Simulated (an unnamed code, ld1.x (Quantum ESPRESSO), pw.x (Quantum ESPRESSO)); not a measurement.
# boron (B): does the ultrasoft potential hold in the solid?

B, ultrasoft, made with ld1.x (Quantum ESPRESSO) 7.5 (PBE, scalar-relativistic). Core [He], reference 2s2 2p1. Waves: 2s (bound): rcut 1.25, rcutus 1.40 bohr; 2s channel at -0.25 Ry: rcut 1.25, rcutus 1.40 bohr; 2p (bound): rcut 2.00, rcutus 2.35 bohr; 2p channel at 2.65 Ry: rcut 2.00, rcutus 2.35 bohr; 3d channel at 0.4 Ry: rcut 1.95, rcutus 2.20 bohr. Local part: all-electron potential smoothed inside 2.10 bohr (lloc = -1). Core correction: a·sin(br)/r model core, default radius (core density twice the valence density). Augmentation charge: PSQ, inside the norm-conserving radii.

Crystal test: fcc B in pw.x 7.5, no spin, 18³ k-points, Fermi–Dirac smearing 0.01 Ry, cutoffs 40/320 Ry. The lattice is a test structure that the element need not adopt, and mesh and smearing are coarse.

pw.x input:

```
&control
  calculation='scf', prefix='x', pseudo_dir='./', outdir='./tmp', tstress=.true., disk_io='none'
/
&system
  ibrav=0, nat=1, ntyp=1, ecutwfc=40, ecutrho=320, nbnd=8,
  occupations='smearing', smearing='fd', degauss=0.01
/
&electrons
  conv_thr=1e-09, mixing_beta=0.4, electron_maxstep=70
/
ATOMIC_SPECIES
B 1.0 B.UPF
CELL_PARAMETERS angstrom
  0.00000000 1.43403007 1.43403007
  1.43403007 0.00000000 1.43403007
  1.43403007 1.43403007 0.00000000
ATOMIC_POSITIONS crystal
B 0.0000 0.0000 0.0000
K_POINTS automatic
18 18 18 0 0 0
```

```bash
pw.x < B.scf.in > B.scf.out
```

Problem. How does the run end?

Solution. Failed (cdiaghg: S matrix not positive definite). The atomic test gives a lowest overlap eigenvalue of -0.11 in the s channel. The largest radius (2.35 bohr) exceeds half the bond length (1.92 bohr), so the spheres overlap, which is one possible source of error among others. The ghost test of this file was not conclusive. Its overlap operator is not positive definite. The log shows:

```
Message from routine setup:
     using ibrav=0 with symmetry is DISCOURAGED, use correct ibrav instead
     lattice parameter (alat)  =       3.8324  a.u.
     unit-cell volume          =      39.8017 (a.u.)^3
     number of electrons       =         3.00
     number of Kohn-Sham states=            8
     kinetic-energy cutoff     =      40.0000  Ry
     charge density cutoff     =     320.0000  Ry
     scf convergence threshold =      1.0E-09
     Exchange-correlation= PBE
     number of k points=   195  Fermi-Dirac smearing, width (Ry)=  0.0100
     iteration #  1     ecut=    40.00 Ry     beta= 0.40
     Error in routine cdiaghg (25):
     S matrix not positive definite
```
